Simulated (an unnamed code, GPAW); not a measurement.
## A script for SnH₂C (PBE in single-zeta orbitals)

These are simulated results from GPAW 26.7.0, not measurements. The cell was built from a prototype and was relaxed with r2SCAN in plane waves (unnamed code). It may be hypothetical. It is a single sheet, repeated along a and b, with vacuum along c. All runs are without spin polarisation.

In-plane lattice: a = 3.576 Å, b = 3.576 Å, γ = 120.0°; thickness between the outer nuclei 3.48 Å. C is surrounded by 1 H at 1.10 Å and 3 Sn at 2.17 Å; Sn is surrounded by 1 H at 1.72 Å and 3 C at 2.17 Å; H is surrounded by 1 C at 1.10 Å; H is surrounded by 1 Sn at 1.72 Å.

The basis is minimal: single zeta, one radial function for each shell that the log's basis lists. It describes the filled bands fairly and the empty ones poorly.

Input script:

```python
import json
from ase import Atoms
from gpaw import GPAW, PW, FermiDirac

atoms = Atoms(['C', 'Sn', 'H', 'H'],
              cell=[[3.57572763, 0.0, 0.0], [-1.78786381, 3.09667096, 0.0], [0.0, 0.0, 30.63173334]],
              scaled_positions=[[0.333333333, 0.666666667, 0.337177466], [0.666666667, 0.333333333, 0.315512737], [0.333333333, 0.666666667, 0.372935696], [0.666666667, 0.333333333, 0.259319343]],
              pbc=True)
calc = GPAW(mode='lcao', basis='sz(dzp)', h=0.2, xc='PBE', kpts={'size': (6, 6, 1), 'gamma': True},
            occupations=FermiDirac(0.02), maxiter=100, legacy_gpaw=True, txt='gpaw.txt')
atoms.calc = calc
res = {'energy': atoms.get_potential_energy(force_consistent=True)}
res['electrons'] = calc.get_number_of_electrons()
res['k'] = calc.get_ibz_k_points().tolist()
res['levels'] = [calc.get_eigenvalues(kpt=i).tolist() for i in range(len(res['k']))]
points = [[0.0, 0.0, 0.0], [0.5, 0.0, 0.0], [0.333333, 0.333333, 0.0]]
bands = calc.fixed_density(kpts=points, symmetry='off', txt='bands.txt')
res['points'] = [bands.get_eigenvalues(kpt=i).tolist() for i in range(len(points))]
json.dump(res, open('results.json', 'w'))
print('free energy (eV):', round(res['energy'], 5))
```

Command: `python run.py`.

The log gpaw.txt, trimmed of paths, versions and times, then the last line on the terminal. An iter line gives the energy in eV and the logarithms of the changes of orbitals (plane waves alone) and density (c: converged):

```
___ ___ ___ _ _ _
 |   |   |_  | | | |

 | | | | | . | | | |

 |__ |  _|___|_____|  26.7.0
 |___|_|

Input parameters:
  basis: sz(dzp)
  h: 0.2
  kpts: {gamma: True,
         size: (6, 6, 1)}
  maxiter: 100
  mode: lcao
  occupations: {fixmagmom: False,
                name: fermi-dirac,
                width: 0.02}
  xc: PBE

System changes: positions, numbers, cell, pbc, initial_charges, initial_magmoms

Initialize ...

species:
  C:
    name:    Carbon
    Z:       6.0
    valence: 4
    core:    2
    charge:  0.0  # [|e|]
    compensation charges:
      type: gauss
      rc: 0.20  # [Å]
      lmax: 2
    cutoffs:
      filter: 1.14  # [Å]
      core: 1.14  # [Å]
    projectors
    | kind |    occ | energy [eV] | rcut [Å] |

    |------|--------|-------------|----------|

    |   2s |  2.000 |     -13.751 |    0.635 |

    |   2p |  2.000 |      -5.284 |    0.635 |

    |    s |        |      13.461 |    0.635 |

    |    p |        |      21.927 |    0.635 |

    |    d |        |       0.000 |    0.635 |

    LCAO basis set for C:
      Name: sz(dzp)
      Number of radial functions: 2
      Number of spherical harmonics: 4
        l=0, rc=5.5469 Bohr: 2s-sz confined orbital
        l=1, rc=6.6719 Bohr: 2p-sz confined orbital
      Number of RI-basis functions 0

  Sn:
    name:    Tin
    Z:       50.0
    valence: 14
    core:    36
    charge:  0.0  # [|e|]
    compensation charges:
      type: gauss
      rc: 0.38  # [Å]
      lmax: 2
    cutoffs:
      filter: 2.23  # [Å]
      core: 2.35  # [Å]
    projectors
    | kind |    occ | energy [eV] | rcut [Å] |

    |------|--------|-------------|----------|

    |   5s |  2.000 |     -10.538 |    1.201 |

    |   5p |  2.000 |      -3.696 |    1.270 |

    |   4d | 10.000 |     -25.845 |    1.185 |

    |    s |        |      16.674 |    1.201 |

    |    p |        |      23.515 |    1.270 |

    |    d |        |       1.367 |    1.185 |

    LCAO basis set for Sn:
      Name: sz(dzp)
      Number of radial functions: 3
      Number of spherical harmonics: 9
        l=0, rc=7.1250 Bohr: 5s-sz confined orbital
        l=1, rc=9.5469 Bohr: 5p-sz confined orbital
        l=2, rc=4.0625 Bohr: 4d-sz confined orbital
      Number of RI-basis functions 0

  H:
    name:    Hydrogen
    Z:       1.0
    valence: 1
    core:    0
    charge:  0.0  # [|e|]
    compensation charges:
      type: gauss
      rc: 0.15  # [Å]
      lmax: 2
    cutoffs:
      filter: 0.85  # [Å]
      core: 0.53  # [Å]
    projectors
    | kind |    occ | energy [eV] | rcut [Å] |

    |------|--------|-------------|----------|

    |   1s |  1.000 |      -6.494 |    0.476 |

    |    s |        |      20.717 |    0.476 |

    |    p |        |       0.000 |    0.476 |

    LCAO basis set for H:
      Name: sz(dzp)
      Number of radial functions: 1
      Number of spherical harmonics: 1
        l=0, rc=6.4219 Bohr: 1s-sz confined orbital
      Number of RI-basis functions 0

Reference energy: -169063.301747  # eV

Spin-paired calculation

Convergence criteria:
 Maximum [total energy] change in last 3 cyles: 0.0005 eV / valence electron
 Maximum integral of absolute [dens]ity change: 0.0001 electrons / valence electron
 Maximum integral of absolute [eigenst]ate change: 4e-08 eV^2 / valence electron
 Maximum number of scf [iter]ations: 100
 (Square brackets indicate name in SCF output, whereas a 'c' in
 the SCF output indicates the quantity has converged.)

Symmetries present (total): 1

  ( 1  0  0)
  ( 0  1  0)
  ( 0  0  1)

36 k-points: 6 x 6 x 1 Monkhorst-Pack grid + [1/12,1/12,0.000000]
20 k-points in the irreducible part of the Brillouin zone
       k-points in crystal coordinates                weights
   0:     0.00000000    0.00000000    0.00000000          1/36
   1:     0.00000000    0.16666667    0.00000000          2/36
   2:     0.00000000    0.33333333    0.00000000          2/36
   3:     0.00000000    0.50000000    0.00000000          1/36
   4:     0.16666667   -0.33333333    0.00000000          2/36
   5:     0.16666667   -0.16666667    0.00000000          2/36
   6:     0.16666667    0.00000000    0.00000000          2/36
   7:     0.16666667    0.16666667    0.00000000          2/36
   8:     0.16666667    0.33333333    0.00000000          2/36
   9:     0.16666667    0.50000000    0.00000000          2/36
          ...
  19:     0.50000000    0.50000000    0.00000000          1/36

Wave functions: LCAO
  Diagonalizer: Serial LAPACK
  Atomic Correction: dense with blas
  Data-type: complex

Occupation numbers: Fermi-Dirac:
  width: 0.0200  # eV

Eigensolver
   LCAO using direct dense diagonalizer

Densities:
  Coarse grid: 16*16*152 grid
  Fine grid: 32*32*304 grid
  Total Charge: 0.000000

Density mixing:
  Method: separate
  Backend: msr1
  Linear mixing parameter: 0.05
  old densities: 10
  Width of damping distribution: 1.1
  Damping of long wavelength oscillations: 20

Hamiltonian:
  XC and Coulomb potentials evaluated on a 32*32*304 grid
  Using the PBE Exchange-Correlation functional
  Interpolation: tri-quintic (5. degree polynomial)
  Poisson solver: FastPoissonSolver using
    Stencil: 8*3+1=25 point O(h^6) finite-difference Laplacian
    FFT axes: [np.int64(0), np.int64(1), np.int64(2)]
    FST axes: []

XC parameters: PBE with 2 nearest neighbor stencil

Total number of cores used: 1

Number of atoms: 4
Number of atomic orbitals: 15
Number of bands in calculation: 15
Number of valence electrons: 20
Bands to converge: occupied
Positions:
   0 C      0.000000    2.064447   10.328330    ( 0.0000,  0.0000,  0.0000)
   1 Sn     1.787864    1.032224    9.664702    ( 0.0000,  0.0000,  0.0000)
   2 H      0.000000    2.064447   11.423667    ( 0.0000,  0.0000,  0.0000)
   3 H      1.787864    1.032224    7.943401    ( 0.0000,  0.0000,  0.0000)

Unit cell:
           periodic     x           y           z      points  spacing
  1. axis:    yes    3.575728    0.000000    0.000000    16     0.1935
  2. axis:    yes   -1.787864    3.096671    0.000000    16     0.1935
  3. axis:    yes    0.000000    0.000000   30.631733   152     0.2015

  Lengths:   3.575728   3.575728  30.631733
  Angles:   90.000000  90.000000 120.000000

Effective grid spacing dv^(1/3) = 0.2058

iter:   1   -17.115628        c
iter:   2   -16.844969        c -0.94
iter:   3   -15.973161        c -0.99
iter:   4   -15.974140        c -1.69
iter:   5   -15.975918c       c -1.99
iter:   6   -15.975699c       c -2.76
iter:   7   -15.975667c       c -3.35
iter:   8   -15.975666c       c -4.14c

Converged after 8 iterations.

Energy contributions relative to reference atoms: (reference = -169063.301747)

Kinetic:        +38.826975
Potential:      -37.141910
External:        +0.000000
XC:             -17.905717
Entropy (-ST):   -0.000000
Local:           +0.244986
SIC:             +0.000000
--------------------------
Free energy:    -15.975666
Extrapolated:   -15.975666

Showing only first 2 kpts
 Kpt  Band  Eigenvalues  Occupancy
  0     8     -4.90024    2.00000
  0     9     -4.89770    2.00000
  0    10     -1.81951    0.00000
  0    11      2.56103    0.00000

  1     8     -6.52373    2.00000
  1     9     -5.39519    2.00000
  1    10     -0.58203    0.00000
  1    11      1.92869    0.00000

Fermi level: -4.01849

Gap: 3.078 eV
Transition (v -> c):
  (s=0, k=0, n=9, [0.00, 0.00, 0.00]) -> (s=0, k=0, n=10, [0.00, 0.00, 0.00])
No difference between direct/indirect transitions

free energy (eV): -15.97567
```

The gap in the log is over the mesh alone; results.json adds the listed points. PBE in single-zeta orbitals gives a gap of 3.08 eV. On the same cell, plane-wave PBE (unnamed code, 12×12×1 k points and the special points) gives a gap of 2.27 eV and r2SCAN a gap of 2.60 eV; on shared hosts these took about 13 and 30 core-seconds on the 4-atom cell. Spin-orbit coupling, left out in all these runs, can cut or reorder the gap by tenths of an eV, up to about 1 eV with Pb or Bi.

No spin-orbit coupling is included; it can move band edges with weight on the heavy atoms by tenths of an eV.
